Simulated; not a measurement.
Zn₃CdTe₄ (ordering on zincblende) by several functionals

All numbers come from an electronic-structure code. Simulation only: non-magnetic, and no claim that this is the phase found in nature.

The cell is an ordered 8-atom cell of Zn₃CdTe₄ on the zincblende lattice (P-43m); cell and atoms were relaxed with r2SCAN. Space group P-43m (No. 215), cubic; a = 6.226 Å in the conventional setting, 30.17 Å³ an atom. Zn is surrounded by 4 Te at 2.66 Å; Te is surrounded by 3 Zn at 2.66 Å and 1 Cd at 2.80 Å; Cd is surrounded by 4 Te at 2.80 Å.

```cif
data_structure
_symmetry_space_group_name_H-M 'P-43m'
_symmetry_Int_Tables_number 215
_cell_length_a 6.2260
_cell_length_b 6.2260
_cell_length_c 6.2260
_cell_angle_alpha 90.000
_cell_angle_beta 90.000
_cell_angle_gamma 90.000
_cell_volume 241.34
loop_
_atom_site_label
_atom_site_type_symbol
_atom_site_symmetry_multiplicity
_atom_site_Wyckoff_symbol
_atom_site_fract_x
_atom_site_fract_y
_atom_site_fract_z
_atom_site_occupancy
Zn1 Zn 3 d 0.50000 0.00000 0.00000 1
Te1 Te 4 e 0.75964 0.24036 0.24036 1
Cd1 Cd 1 b 0.50000 0.50000 0.50000 1
```

Relaxed lattice by functional, symmetry kept:
```
functional  k mesh  a (Å)  volume (Å³/atom)
       PBE   4×4×4  6.289             31.10
    r2SCAN   4×4×4  6.226             30.17
```

Gaps on the r2SCAN cell, each the least over its mesh and the special points:

| level | k mesh | gap (eV) | kind | edges | least direct gap (eV) |
| --- | --- | --- | --- | --- | --- |
| PBE | 4×4×4 | 1.00 | direct | Γ | 1.00 |
| PBE+SOC | 4×4×4 | 0.73 | direct | Γ | 0.73 |
| r2SCAN | 4×4×4 | 1.54 | direct | Γ | 1.54 |

PBE, PBE+SOC: smearing of 0.02 eV; the others have fixed occupations.
Wave cutoffs: 420 eV, 500 eV (r2SCAN). Run but not listed, since they were read on a mesh alone, on too coarse a mesh, or into states of the vacuum: HSE06, PBE0.

The r2SCAN gap is direct at Γ: 1.54 eV. Spin-orbit coupling changes the PBE gap by -0.273 eV, to 0.73 eV; at Γ the threefold valence level splits into a fourfold and a twofold level 0.87 eV apart, the fourfold one on top.

For gaps to 0.1 eV, spin-orbit coupling (up to 0.273 eV on PBE's least or direct gap) has to be included. All these functionals give a gap of the same kind, direct.

r2SCAN (ground state on 4×4×4): The electronic dielectric tensor ε∞ is 7.81 in all directions. Born charges, averaged over directions: Zn +2.09, Te -2.10, Cd +2.15 e. The program notes that the ground state's band table doesn't vouch for all the bands that the response reads.

Only the levels marked +SOC include spin-orbit coupling.

Timing: 6 timed runs behind this (inputs of 8 atoms) took 5.8 to 77 s of wall time each (median 24 s), on 2 threads of AMD EPYC 7R13 (Zen 3), plus one NVIDIA H100 GPU for 2 of the runs. Among them: r2SCAN single point, 14 s on 2 threads; PBE band structure, 21 s on 2 threads; PBE relaxation, 27 s on 2 threads; r2SCAN relaxation, 45 s on 2 threads. Each time covers all that its run computed. The hosts were shared, so the times are rough. The program was a development build.
